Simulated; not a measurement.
Theory: DFT PBE, scalar-relativistic, plane waves, PAW. Cutoff 420 eV, Γ-centred meshes of about 0.25 Å⁻¹ or finer for metals and 0.3 Å⁻¹ for insulators (2π included), Gaussian smearing. No spin polarisation.

Temperature and zero-point effects are left out.

Two forms of NbTe₂Mo₃ were relaxed alike.

A.

```yaml
crystal:
  lattice:
    - [3.33127, 0.00000, 0.00000]
    - [0.00000, 3.33127, 0.00000]
    - [0.00000, 0.00000, 11.26942]
  atoms:
    - { symbol: Nb, position: [0.50000, 0.50000, 0.30126] }
    - { symbol: Te, position: [0.50000, 0.50000, 0.84034] }
    - { symbol: Te, position: [0.00000, 0.00000, 0.15540] }
    - { symbol: Mo, position: [0.00000, 0.00000, 0.43515] }
    - { symbol: Mo, position: [0.50000, 0.50000, 0.56770] }
    - { symbol: Mo, position: [0.00000, 0.00000, 0.70016] }
```

B.

```yaml
crystal:
  lattice:
    - [4.19946, 0.00000, 0.00000]
    - [0.00000, 4.19946, 0.00000]
    - [0.00000, 0.00000, 6.80685]
  atoms:
    - { symbol: Nb, position: [0.00000, 0.00000, 0.75245] }
    - { symbol: Te, position: [0.50000, 0.50000, 0.68289] }
    - { symbol: Te, position: [0.00000, 0.00000, 0.31277] }
    - { symbol: Mo, position: [0.50000, 0.00000, 0.00506] }
    - { symbol: Mo, position: [0.00000, 0.50000, 0.00506] }
    - { symbol: Mo, position: [0.50000, 0.50000, 0.24177] }
```

Question: Which is lower in energy, and by how much?

Answer: A is lower, by 264 meV/atom. A has space group P4mm (No. 99), 20.8 Å³/atom and no gap on its mesh; B has space group P4mm (No. 99), 20.0 Å³/atom and no gap. Counting Te atoms around Mo and Nb (those within 1.25 times the shortest such distance or 1.15 times the sum of covalent radii; a slash parts the counts of unlike sites), A has Nb 4, Mo 1/4 and B has Nb 5, Mo 4/5. In A, Nb has 4 Mo at 2.80 Å, 4 Te at 2.87 Å, 1 Mo at 3.00 Å and 4 Nb at 3.33 Å; around Te on its first site lie 4 Mo at 2.84 Å, 1 Mo at 3.07 Å and 4 Te at 3.33 Å; Mo on its first site is surrounded by 4 Mo at 2.79 Å, 4 Nb at 2.80 Å, 1 Mo at 2.99 Å, 1 Te at 3.15 Å and 4 Mo at 3.33 Å; 3 more sites not described. In B, Nb has 4 Mo at 2.71 Å and 5 Te at 2.99–3.01 Å; around Te on its first site lie 5 Mo at 3.00–3.04 Å and 4 Nb at 3.01 Å; Mo on a site of symmetry 2mm is surrounded by 2 Mo at 2.65 Å, 2 Nb at 2.71 Å, 4 Te at 2.97–3.04 Å and 4 Mo at 2.97 Å; 2 more sites not described. Both come from trial cells of a structure search.

No dispersion correction is applied, so the spacing and binding between layers, chains or molecules are poorly described (P4mm at 20.8 Å³/atom), and this can change margins and order among such cells. Spin–orbit coupling, which can matter for Te, is left out. Trial moments fell under 0.15 μB along the way in P4mm; another start might hold them. With atoms moved at random, A came back. B had no clear such test and can be a saddle point.

Wall times with 6 atoms in the input, where recorded: PBE single point (2 runs), 19 to 24 s each; PBE cell relaxation (2 runs), 75 s to 2 min each. They ran on one thread of Intel Xeon 6975P-C (Granite Rapids). Launch command: `dft run input.yaml --threads 1 --pin off --max-ram 2560MiB --backend cpu --events-out ev --progress --plain --runs-dir out`. This isn't a like-for-like benchmark. The hosts were shared with other jobs. The program was a development build.
